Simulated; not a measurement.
# What a trial cell of Al3Ir relaxes into

All numbers below come from DFT PBE, scalar-relativistic, plane waves, PAW. Cutoff 420 eV, Γ-centred k mesh, Gaussian smearing, no spin polarisation in the final step.

Al3Ir was placed on the AlF3 structure type (R-3c, No. 167), with Ir in place of Al, Al in place of F, at a guessed volume.

```
CELL_PARAMETERS angstrom
2.79973 1.61642 4.71161
-2.79973 1.61642 4.71161
0.00000 -3.23285 4.71161
ATOMIC_POSITIONS crystal
Al 0.17750 0.32250 0.75000
Al 0.75000 0.17750 0.32250
Al 0.32250 0.75000 0.17750
Al 0.82250 0.67750 0.25000
Al 0.25000 0.82250 0.67750
Al 0.67750 0.25000 0.82250
Ir 0.50000 0.50000 0.50000
Ir 0.00000 0.00000 0.00000
```

Cell and atoms relax at zero pressure; the relaxation can't lower the symmetry of the start. After a coarse first stage the cell is made exact in the group found at 0.06 Å.

Formation energies are uncorrected and refer to the elements' standard structures at the same level.

**Question.** Describe the relaxed structure.

**Answer.** It ends in Pm-3m (No. 221). The result has the ReO3 structure. Conventional cell: a = 4.762 Å. Al has 2 Ir at 2.38 Å; Ir is coordinated by 6 Al at 2.38 Å.

```xyz
4
Lattice="4.7619 0.0000 0.0000 0.0000 4.7619 0.0000 0.0000 0.0000 4.7619" Properties=species:S:1:pos:R:3 pbc="T T T"
Al    0.0000    0.0000    2.3810
Al    2.3810    0.0000    0.0000
Al    0.0000    2.3810    0.0000
Ir    0.0000    0.0000    0.0000
```

**Question.** What are its volume, energy, density and gap?

**Answer.** The volume per atom is 27.00 Å³ and the density is 4.20 g/cm³. The energy over the elements is -0.294 eV/atom and the gap on the 6×6×6 mesh is 0.13 eV.

The final run used a 6×6×6 mesh on its 4-atom cell and 0.01 eV smearing. Spin–orbit coupling is left out. Symmetry constrained the relaxation, so the result can be a saddle point. The steps took roughly 60 core-seconds in all.

Cost: 3 runs of about 1 core-minutes in all, on Intel Xeon 6975P-C (Granite Rapids) (shared hosts).